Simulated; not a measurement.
A crystal relaxed with r2SCAN has space group Imm2 (No. 44) and a = 4.199 Å, b = 12.597 Å, c = 5.930 Å.

```
atom  site       x       y       z
   P    2a  0.0000  0.0000  0.0029
  Al    2b  0.5000  0.0000  0.2166
  Xx    4d  0.0000  0.3353  0.9979
  Al    4d  0.5000  0.3469  0.2673
```

The r2SCAN gap is indirect, 1.17 eV (Γ–X (0.26 of the way from Γ) to X), below the direct gap of 1.18 eV at X. Least and direct gap differ so little that the kind isn't settled. With HSE06 the valence top lies at Γ–X (0.26 of the way from Γ) and the conduction bottom at X, 1.48 eV higher; the smallest vertical gap, at X, is 1.49 eV. Least and direct gap differ so little that the kind isn't settled. Meshes: r2SCAN 8×8×8, HSE06 4×4×4.

Q: Which element is Xx?
A. Sb
B. As
C. Ta
D. N

A: A. Xx is Sb: an ordered 6-atom cell of Al3Sb2P on the zincblende lattice (Imm2). P is surrounded by 4 Al at 2.38–2.45 Å; Al is surrounded by 2 P at 2.45 Å and 2 Sb at 2.66 Å; Sb is surrounded by 4 Al at 2.64–2.67 Å; Al is surrounded by 1 P at 2.38 Å and 3 Sb at 2.64–2.67 Å.

The calculation is spin-unpolarised, and the structure need not be a phase that has been made.

No spin-orbit coupling is included; it can move band edges with weight on the heavy atoms by tenths of an eV.

Where an edge lies off the special points, it is a point of the mesh or the k point where a search put PBE's edge or least direct gap, reused for the other functionals, whose own edges may lie a little apart.

Timing: 6 timed runs behind this (inputs of 6 atoms) took 18 s to 2.6 min of wall time each (median 78 s), on 4 threads of Arm Neoverse V1. Among them: PBE band structure, 18 s; r2SCAN single point, 24 s; r2SCAN relaxation, 59 s; PBE relaxation, 97 s; HSE06 single point, 2.6 min. The times give a sense of scale, and aren't a controlled comparison. The hosts were shared, so the times are rough. The program was a development build.
